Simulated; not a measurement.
**Si started midway between two neighbours in cubic perovskite SrTiO3, 41 atoms, charge 0**

These are results of DFT, r2SCAN, PAW, plane waves, not measurements.

Input file:

```yaml
crystal:
  lattice:
    - [7.782821, 0.000000, 0.000000]
    - [0.000000, 7.782821, 0.000000]
    - [0.000000, 0.000000, 7.782821]
  atoms:
    - { symbol: Sr, position: [0.979113, 0.007607, 0.982749] }
    - { symbol: Sr, position: [0.994837, 0.999547, 0.509462] }
    - { symbol: Sr, position: [0.989125, 0.502074, 0.991688] }
    - { symbol: Sr, position: [0.995054, 0.505245, 0.505843] }
    - { symbol: Sr, position: [0.506191, 0.999834, 0.998407] }
    - { symbol: Sr, position: [0.518367, 0.993839, 0.520702] }
    - { symbol: Sr, position: [0.503245, 0.505654, 0.998495] }
    - { symbol: Sr, position: [0.515473, 0.606300, 0.518830] }
    - { symbol: Ti, position: [0.210084, 0.223599, 0.212305] }
    - { symbol: Ti, position: [0.252173, 0.260935, 0.746293] }
    - { symbol: Ti, position: [0.247240, 0.751426, 0.250282] }
    - { symbol: Ti, position: [0.247126, 0.759983, 0.762261] }
    - { symbol: Ti, position: [0.743622, 0.260634, 0.254562] }
    - { symbol: Ti, position: [0.743863, 0.257898, 0.746624] }
    - { symbol: Ti, position: [0.759161, 0.759395, 0.250191] }
    - { symbol: Ti, position: [0.758570, 0.757703, 0.761629] }
    - { symbol: O, position: [0.242530, 0.283546, 0.989310] }
    - { symbol: O, position: [0.243311, 0.197846, 0.481651] }
    - { symbol: O, position: [0.252493, 0.704690, 0.006359] }
    - { symbol: O, position: [0.249458, 0.780407, 0.502042] }
    - { symbol: O, position: [0.741353, 0.259055, 0.004952] }
    - { symbol: O, position: [0.758613, 0.230432, 0.502967] }
    - { symbol: O, position: [0.756774, 0.743283, 0.006497] }
    - { symbol: O, position: [0.767487, 0.769263, 0.506128] }
    - { symbol: O, position: [0.986530, 0.282637, 0.242808] }
    - { symbol: O, position: [0.002238, 0.259448, 0.745280] }
    - { symbol: O, position: [0.003336, 0.705437, 0.255447] }
    - { symbol: O, position: [0.003488, 0.743145, 0.759854] }
    - { symbol: O, position: [0.479242, 0.198658, 0.247920] }
    - { symbol: O, position: [0.500434, 0.229166, 0.760628] }
    - { symbol: O, position: [0.499073, 0.779841, 0.252553] }
    - { symbol: O, position: [0.503043, 0.769994, 0.770509] }
    - { symbol: O, position: [0.202727, 0.986208, 0.204407] }
    - { symbol: O, position: [0.239832, 0.999642, 0.781999] }
    - { symbol: O, position: [0.291062, 0.469092, 0.294985] }
    - { symbol: O, position: [0.262051, 0.501164, 0.716354] }
    - { symbol: O, position: [0.778114, 0.999557, 0.243263] }
    - { symbol: O, position: [0.758993, 0.001394, 0.761331] }
    - { symbol: O, position: [0.713782, 0.500996, 0.265375] }
    - { symbol: O, position: [0.741413, 0.505083, 0.744764] }
    - { symbol: Si, position: [0.411974, 0.322262, 0.416663] }
  symmetry: { detect: false }
kpoints:
  mp_grid: { grid: [1, 1, 1], shift: [0.25, 0.25, 0.25] }
hamiltonian:
  xc: r2scan
scf:
  occupations: { method: fermi_dirac, width: 0.01 }
output:
  forces: true
  eigenvalues: true
  populations: true
  eigenstates: { kpoints: [[0.25, 0.25, 0.25]], e_range: [-6.0, 6.0], localisation: true }
```

Command:

```sh
dft run in.yaml --threads 8 --pin off --max-ram 13300MiB --runs-dir r --events-out ev --progress --plain
```

The program printed, less machine lines and repeats, with […] for rows cut from tables:

```
Pseudopotentials: kind: paw
Functional definition: r2SCAN
  parameter k0 = 0.174
  parameter k1 = 0.065
  parameter a1 = 4.9479
  exchange = r2scan_x(k0 = k0, k1 = k1, a1 = a1)
  correlation = r2scan_c
Crystal: 41 atoms, lattice volume = 471.423 Å³
Basis set: ecut = 500 eV, 11981 PW (Γ), exchange–correlation on 240×240×240 points (64 copies of the dense FFT grid, shifted against one another)
Bands: 203, of which v1, the nominal top of the filled ones, is band 162 counted from 1 (161 counted from 0)
Symmetry: 1 space group operations
k-points: 1
Non-local potential: Sr, projectors of the file, l = 0: 3, l = 1: 2, l = 2: 2
Non-local potential: Ti, projectors of the file, l = 0: 3, l = 1: 2, l = 2: 3, l = 3: 1
Non-local potential: O, projectors of the file, l = 0: 2, l = 1: 2, l = 2: 1
Non-local potential: Si, projectors of the file, l = 0: 2, l = 1: 2, l = 2: 2
PAW form: soft (Blöchl's): semilocal exchange-correlation on the pseudo side does not see the compensation charge
PAW frozen core: Sr, regenerated for the run's functional (the file was generated under x = pbe(κ = 0.804, μ = 0.2195149727645171), c = pbe(β = 0.06672455060314922))
PAW frozen core: Ti, regenerated for the run's functional (the file was generated under x = pbe(κ = 0.804, μ = 0.2195149727645171), c = pbe(β = 0.06672455060314922))
PAW frozen core: O, regenerated for the run's functional (the file was generated under x = pbe(κ = 0.804, μ = 0.2195149727645171), c = pbe(β = 0.06672455060314922))
PAW frozen core: Si, regenerated for the run's functional (the file was generated under x = pbe(κ = 0.804, μ = 0.2195149727645171), c = pbe(β = 0.06672455060314922))
PAW one-centre angular grid: Sr, 302 points (default); XC on 160 Gauss nodes
PAW one-centre angular grid: Ti, 590 points (default); XC on 160 Gauss nodes
PAW one-centre angular grid: O, 302 points (default); XC on 160 Gauss nodes
PAW one-centre angular grid: Si, 302 points (default); XC on 160 Gauss nodes
Initial density: superposition of atomic densities (neutral atoms: chi_scale 0, normalization atom), corrected by the library's trained network
Initial wavefunctions: pseudopotential atomic-orbital guess
Functional: x = r2scan, c = r2scan; τ floored in thin density (d = 2e-4 eV/Å³)
SCF iter   1: F=—  HF=-62828.736674 eV  |F-HF|=—  |Δ(HF+E_count)|=         —  Δρ=1.91e-2  dr2=2.22e0  dr2_τ=2.17e0  ethr=1.77e-3  ⟨swp⟩=6.0  Hψ=906  notcnv=0  defer=12
preconditioner: auto → Resta (q_TF=auto, 2.563 Å⁻¹)  ε∞=4.9  [insulator: Δε(μ)=0.144 eV  Ē_g=13.502 eV  σ=0.010 eV  W_gap=1.00  n_scr=146 (ndim 8)  ℏωp=26.7 eV  f_vac=0.000  D(μ)=0.30/eV (n_scr^D=0)  ε∞_Penn≈4.9]
SCF iter   2: F=—  HF=-62830.260132 eV  |F-HF|=—  |Δ(HF+E_count)|=    1.52e0  Δρ=2.53e-2  dr2=5.98e0  dr2_τ=2.25e-1  ethr=6.86e-4  ⟨swp⟩=3.0  Hψ=413  notcnv=0  defer=28  recentre
SCF iter   3: F=—  HF=-62830.074405 eV  |F-HF|=—  |Δ(HF+E_count)|=   1.86e-1  Δρ=1.46e-2  dr2=1.91e0  dr2_τ=4.93e-2  ethr=6.86e-4  ⟨swp⟩=3.0  Hψ=499  notcnv=0  defer=32
SCF iter   4: F=—  HF=-62829.941438 eV  |F-HF|=—  |Δ(HF+E_count)|=   1.33e-1  Δρ=5.72e-3  dr2=1.46e-1  dr2_τ=8.08e-3  ethr=5.88e-4  ⟨swp⟩=3.0  Hψ=248  notcnv=0  defer=32
SCF iter   5: F=—  HF=-62829.949365 eV  |F-HF|=—  |Δ(HF+E_count)|=   7.93e-3  Δρ=6.25e-3  dr2=3.06e-1  dr2_τ=1.13e-2  ethr=4.49e-5  ⟨swp⟩=8.0  Hψ=355  notcnv=0  defer=32
SCF iter   6: F=—  HF=-62829.938328 eV  |F-HF|=—  |Δ(HF+E_count)|=   1.10e-2  Δρ=2.57e-3  dr2=5.55e-2  dr2_τ=3.58e-3  ethr=4.49e-5  ⟨swp⟩=4.0  Hψ=265  notcnv=0  defer=24
SCF iter   7: F=—  HF=-62829.935656 eV  |F-HF|=—  |Δ(HF+E_count)|=   2.67e-3  Δρ=7.16e-4  dr2=2.54e-3  dr2_τ=3.97e-4  ethr=1.71e-5  ⟨swp⟩=3.0  Hψ=275  notcnv=0  defer=24
SCF iter   8: F=—  HF=-62829.935757 eV  |F-HF|=—  |Δ(HF+E_count)|=   1.01e-4  Δρ=5.47e-4  dr2=1.61e-3  dr2_τ=7.21e-5  ethr=7.85e-7  ⟨swp⟩=2.0  Hψ=269  notcnv=0  defer=24
SCF iter   9: F=—  HF=-62829.935787 eV  |F-HF|=—  |Δ(HF+E_count)|=   2.95e-5  Δρ=2.52e-4  dr2=3.89e-4  dr2_τ=3.03e-5  ethr=4.98e-7  ⟨swp⟩=2.0  Hψ=266  notcnv=0  defer=24
SCF iter  10: F=—  HF=-62829.935742 eV  |F-HF|=—  |Δ(HF+E_count)|=   4.54e-5  Δρ=2.07e-4  dr2=3.46e-4  dr2_τ=1.15e-5  ethr=1.20e-7  ⟨swp⟩=2.0  Hψ=269  notcnv=0  defer=24
SCF iter  11: F=—  HF=-62829.935717 eV  |F-HF|=—  |Δ(HF+E_count)|=   2.41e-5  Δρ=5.99e-5  dr2=1.51e-5  dr2_τ=1.06e-6  ethr=1.07e-7  ⟨swp⟩=2.0  Hψ=180  notcnv=0  defer=24
SCF iter  12: F=—  HF=-62829.935253 eV  |F-HF|=—  |Δ(HF+E_count)|=   4.64e-4  Δρ=5.19e-5  dr2=2.25e-5  dr2_τ=1.09e-6  ethr=4.65e-9  ⟨swp⟩=2.0  Hψ=362  notcnv=0  defer=24
SCF iter  13: F=—  HF=-62829.935252 eV  |F-HF|=—  |Δ(HF+E_count)|=   8.44e-7  Δρ=1.39e-5  dr2=1.00e-6  dr2_τ=1.27e-7  ethr=4.65e-9  ⟨swp⟩=2.0  Hψ=252  notcnv=0  defer=24
SCF iter  14: F=—  HF=-62829.935252 eV  |F-HF|=—  |Δ(HF+E_count)|=   5.45e-8  Δρ=1.23e-5  dr2=1.37e-6  dr2_τ=4.18e-8  ethr=3.10e-10  ⟨swp⟩=2.0  Hψ=253  notcnv=0  defer=24
SCF iter  15: F=—  HF=-62829.935252 eV  |F-HF|=—  |Δ(HF+E_count)|=   1.27e-8  Δρ=7.17e-6  dr2=4.55e-7  dr2_τ=2.00e-8  ethr=3.10e-10  ⟨swp⟩=2.0  Hψ=249  notcnv=0  defer=24
SCF iter  16: F=-62829.935252 eV  HF=-62829.935252 eV  |F-HF|=4.36e-8  |Δ(HF+E_count)|=   1.00e-8  Δρ=3.19e-6  dr2=6.51e-8  dr2_τ=3.35e-9  ethr=3.09e-11  ⟨swp⟩=14.0  Hψ=1187  notcnv=0
SCF 1 converged in 16 iterations: F = -62829.935252 eV  dr2 = 6.51e-8
  greatest PAW one-centre occupation: 1.002 electrons in one spin orbital (limit 2), on the Ti atom at site 8 (counted from 0), in its partial waves of l = 1
NSCF: frozen V_eff on 1 k-points
SCF converged after 16 iterations
Free energy (F): -62829.935252 eV
Harris-Foulkes:  -62829.935252 eV  (|F-HF|=4.36e-8)
Internal energy: -62829.933102 eV  (E = F + TS)
E sigma→0 (E₀):  -62829.934177 eV
Entropy (-TS):   -0.002151 eV (-0.052 meV/atom)
Fermi energy:    13.148627 eV
--- Per-component energies (eV) ---
  E_band       = -1723.855389
  E_kinetic    = 8511.970097
  E_local      = -18829.005319  (includes V_loc(G=0)·N_el)
  E_nonlocal   = 2800.250415
  E_hartree    = 6630.182835
  E_xc         = -3917.491673
  E_vxc        = -5142.447209  (∫ρ·V_xc dr)
  E_paw        = -34525.734159  (= ΣΔE_a)
  E_vpaw       = -2639.772618  (= ΣTr[D̂ρ^β])
  E_aug_tail   = 0.026013  (compensation charges beyond the density's cutoff)
  E_vtau       = 314.755415  (kinetic-family band-sum trace: ∫τ·v_τ [+ j·A + Jᵃ·Aᵃ] dr)
  E_ewald      = -23496.092346
  E_core_change = -4.038964  (= ΣΔE_core)
  E_smearing   = -0.002151  (= −TS)
  E_closure    = -0.000000  (closes the sum)
  Σ components = -62829.935252   (vs F -62829.935252, Δ=0.00e0)
--- Forces (eV/Å), atoms counted from 1 ---
  atom   1  Sr     0.05537628     0.00480366     0.04208768
  atom   2  Sr     0.04031113    -0.01172742    -0.02838884
  atom   3  Sr     0.00283973    -0.01026809    -0.00368257
  atom   4  Sr    -0.00091165    -0.04316118     0.00483945
  atom   5  Sr    -0.02186778    -0.00463000     0.02393199
  atom   6  Sr    -0.02308291    -0.00927798    -0.02299624
  atom   7  Sr     0.00497069    -0.04359651    -0.00475400
  atom   8  Sr     0.02404816    -0.16211857     0.01697538
  atom   9  Ti    -0.00246613    -0.05166312    -0.00597210
  atom  10  Ti     0.05465832    -0.02762891     0.10692456
  atom  11  Ti    -0.02860400     0.05397973    -0.04393183
  atom  12  Ti    -0.02686564    -0.01746410     0.02330751
  atom  13  Ti     0.10920525    -0.03109513     0.05670911
  atom  14  Ti    -0.02378616     0.02316657    -0.00846778
  atom  15  Ti     0.00983519    -0.00178295    -0.02162869
  atom  16  Ti     0.01720945    -0.00214666     0.00647315
  atom  17  O     -0.01900662    -0.01292432    -0.02674025
  atom  18  O      0.26412157     0.24659441    -0.01684296
  atom  19  O     -0.01442526     0.04980480     0.00284772
  atom  20  O     -0.01557590     0.01235934    -0.00481901
  atom  21  O      0.01437353     0.01571027    -0.03249933
  atom  22  O      0.05548678    -0.00234428    -0.04085777
  atom  23  O      0.00210345     0.01237346     0.01351269
  atom  24  O      0.03922224     0.03014326    -0.03346814
  atom  25  O     -0.02482778    -0.01249741     0.00719745
  atom  26  O     -0.03877512     0.00858523     0.01999284
  atom  27  O      0.00064082     0.04109353    -0.01574645
  atom  28  O      0.00011769     0.01246817    -0.00116264
  atom  29  O     -0.04762627     0.24222389     0.26195867
  atom  30  O     -0.04812469     0.00112311     0.07652077
  atom  31  O     -0.00613319     0.00686384    -0.02444335
  atom  32  O     -0.02886560     0.01293278     0.03664517
  atom  33  O      0.01513790    -0.03630205     0.01941439
  atom  34  O     -0.00211061    -0.00771428    -0.04566867
  atom  35  O      0.10777567    -0.11167277     0.10727363
  atom  36  O     -0.01654205    -0.00937904     0.01074365
  atom  37  O     -0.03205312    -0.01115944     0.00621526
  atom  38  O     -0.01827722    -0.00424915    -0.02003500
  atom  39  O      0.00310193    -0.00823157    -0.02924621
  atom  40  O     -0.00449976     0.00069697    -0.00034494
  atom  41  Si    -0.37608451    -0.14172093    -0.41181872
  max |Σ_I F_I| component: 1.67e-4 eV/Å
--- Band table (eV) ---
  k-point 0: bands = ["-48.2042", "-48.0583", "-48.0570", "-48.0489", "-48.0452", "-48.0006", "-47.9259", "-47.8811", "-23.6365", "-23.5382", "-23.5072", "-23.4782", "-23.4436", "-23.4254", "-23.4059", "-23.3962", "-23.3895", "-23.3813", "-23.3625", "-23.3412", "-23.3403", "-23.3200", "-23.3153", "-23.3055", "-23.2911", "-23.2772", "-23.2565", "-23.2525", "-23.2504", "-23.2392", "-23.2319", "-23.2 …
--- Löwdin populations: 41 sites ---
  site symbol       q [e]
     0     Sr      8.2434
     1     Sr      8.2539
     2     Sr      8.2529
     3     Sr      8.2498
     4     Sr      8.2539
     5     Sr      8.2380
     6     Sr      8.2498
     7     Sr      8.2208
     8     Ti     10.8703
     9     Ti     10.7531
    10     Ti     10.7285
    11     Ti     10.7643
    12     Ti     10.7525
    13     Ti     10.7509
    14     Ti     10.7651
    15     Ti     10.8154
    16      O      6.7971
    17      O      6.9015
    18      O      6.9027
    19      O      6.9679
    20      O      6.9494
    21      O      6.8739
    22      O      6.8858
    23      O      7.0047
    24      O      6.7976
    25      O      6.9505
    26      O      6.9014
    27      O      6.8857
    28      O      6.9008
    29      O      6.8723
    30      O      6.9682
    31      O      7.0044
    32      O      6.8086
    33      O      6.9046
    34      O      6.9006
    35      O      6.8942
    36      O      6.9070
    37      O      6.9432
    38      O      6.8949
    39      O      6.9295
    40     Si      3.3906
  spilling = 0.008334 (of n_electrons = 324.000000)
```

Total energies depend on the potentials used, so only differences within one code and one set of settings carry meaning.

The atoms are those of an earlier PBEsol relaxation. One k point and one spin start were run, so the state needn't be the lowest, and an added charge can sit in a band of the host.

Time: 17 s of wall time on 8 threads of a Platinum 8259CL processor, on a host shared with other runs; peak host memory 1.8 GiB.

Hardware: 8 threads of Intel Xeon Platinum 8259CL. The machine was shared, and the program was a development build.
